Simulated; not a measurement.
## Ni, bcc: geometry optimisation

Computed with DFT, r2SCAN, plane waves (500 eV) with PAW, scalar-relativistic. The PAW files were generated under PBE, with cores re-solved for the functional.

k-point mesh 16×16×16, Fermi-Dirac smearing 0.05 eV, starting moments 0.80 μB. Cell and atoms relax.

Starting structure:

```yaml
crystal:
  lattice:
    - [-1.3984527048, 1.3984527048, 1.3984527048]
    - [1.3984527048, -1.3984527048, 1.3984527048]
    - [1.3984527048, 1.3984527048, -1.3984527048]
  atoms:
    - { symbol: Ni, position: [0.0, 0.0, 0.0], spin: 0.8 }
hamiltonian:
  xc: r2scan
  pseudopotentials:
    kind: paw
    paw:
      Ni: "pseudopotentials/Ni.paw"
basis:
  ecutwfc: 500
  fft_grid_basis: typed
kpoints:
  mp_grid: { grid: [16, 16, 16], shift: [0, 0, 0] }
magnetization:
  spin_polarized: true
scf:
  occupations: { method: fermi_dirac, width: 0.05 }
relax:
  max_steps: 60
  f_tol: 0.01
  cell: {}
```

The pressure at the start is -6.9 GPa. By how much does the volume change?

From 10.94 to 10.57 Å³ per atom, -3.4 %. The final cell has a = 2.765 Å.

How much energy does the relaxation gain?

8.3 meV per atom.

Path of the relaxation (the plane waves are chosen anew near the end, which can shift the energy a little):

| step | E − E(final) (meV/atom) | V (Å³/atom) | P (GPa) | max force (eV/Å) |
| --- | --- | --- | --- | --- |
| 0 | 8.30 | 10.940 | -6.87 | 0.000 |
| 1 | 1.83 | 10.748 | -3.51 | 0.000 |
| 2 | -0.40 | 10.555 | 0.27 | 0.000 |
| 3 | -0.40 | 10.568 | 0.00 | 0.000 |
| 4 | 0.00 | 10.568 | -0.04 | 0.000 |

Which magnetic state does it end in?

ferromagnetic, net 0.60 μB per atom; moments 0.66 μB.

Time and hardware: the r2SCAN relaxation behind this took 73 s of wall time on one thread of Intel Xeon Platinum 8259CL (Skylake/Cascade Lake). Command: `dft run input.yaml --threads 1 --pin off --max-ram 3584MiB --backend cpu --events-out ev --progress --plain --runs-dir out`. The host was shared, and the program was a development build.
